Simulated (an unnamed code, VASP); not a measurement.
**Two plane-wave programs on Mn**

```
CELL_PARAMETERS angstrom
1.23828 0.71492 2.02191
-1.23828 0.71492 2.02191
0.00000 -1.42985 2.02191
ATOMIC_POSITIONS crystal
Mn 0.00000 0.00000 0.00000
```

Alike in both runs: functional PBE; k mesh 9 × 9 × 9; occupations gaussian, width 0.1 eV; collinear spin.

The unnamed code relaxed the structure, and its values are those at the end. VASP's run is a single point on that final structure, the one shown.

|  | VASP | unnamed code |
| --- | --- | --- |
| version | VASP 6.6.1 | unnamed code |
| potentials or method | VASP PAW PBE potentials, release 64 (Mn_pv) | scalar-relativistic, plane waves, PAW |
| plane-wave cutoff (eV) | 520 | 420 |
| valence electrons in the cell | 13 | 15 |

```csv
,VASP,unnamed code,unnamed code less VASP
gap on the k mesh at the Fermi level (eV),none,none,-
pressure (GPa),-0.1,0.0,+0.14
net moment per atom (μB),0.00,0.00,0.000
```

A gap of «none» marks a metal or a gap that the smearing closes. The two sets of potentials don't hold the same shells in valence. The unnamed code warned: «seeded_moment_not_kept».
